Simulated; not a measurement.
Y started on a Hf site in monoclinic HfO2, 96 atoms, charge −1 (first site at 0.639, 0.521, 0.604 in fractions of the cell)

All numbers come from an electronic-structure code (PAW, plane waves, no spin–orbit coupling) at the single k point (¼, ¼, ¼) without its symmetry partners. The atoms were relaxed with PBEsol in a fixed cell; other functionals are single points on those atoms unless said otherwise. The valence top and gap of the host come from its small cell on a dense mesh, with the band extrema sought between the mesh points, lined up by the mean potential, PBEsol gap 3.97 eV, HSE06 gap 5.67 eV. The charge correction uses an assumed dielectric constant of 18.

Cell: a = 10.192 Å, b = 10.353 Å, c = 10.541 Å, α = 90.00°, β = 99.61°, γ = 90.00°.

Nearest atoms after relaxation, from the placed atom (for vacancies from the middle of the vacant sites): O at 2.16 Å, O at 2.16 Å, O at 2.23 Å, O at 2.27 Å, O at 2.29 Å, O at 2.31 Å, O at 2.33 Å, Hf at 3.32 Å.

Chemical potentials μ are those of reference phases of the elements at zero temperature by the same functional (the usual solids, diamond for C, grey Sn, and the molecules H2, N2, O2, F2, Cl2, Br2 and S8).

| functional | E(defect) − E(host) − Σ nμ + q·E_VBM (eV) | monopole (eV) | alignment (eV) | formation energy at E_F = VBM (eV) | moment (μB) | wall time, shared host |
| --- | --- | --- | --- | --- | --- | --- |
| PBEsol | 2.39 | 0.11 | 0.12 | 2.62 | 0 (no spin) | 5.8 s on NVIDIA GB200 (relaxation) |
| HSE06 | 3.57 | 0.11 | 0.13 | 3.81 | 0 (no spin) | 50 s on NVIDIA GB200 |

HSE06 one-electron levels near the gap (the ten most localised at most), from the host's valence top, not corrected for the charge's images:

```
level (eV)  spin  filling  atoms sharing it  element of the atom with most weight
     -0.29  both     2.00              33.2                                spread
     -0.13  both     2.00              25.5                                     O
     -0.08  both     2.00              24.5                                     O
      5.92  both     0.00              55.5                                spread
```

All elements are taken at their own reference at once; growth conditions shift these energies, within the limits that competing phases set.

One k point and a cell of this size can leave errors of several tenths of an eV in such numbers.
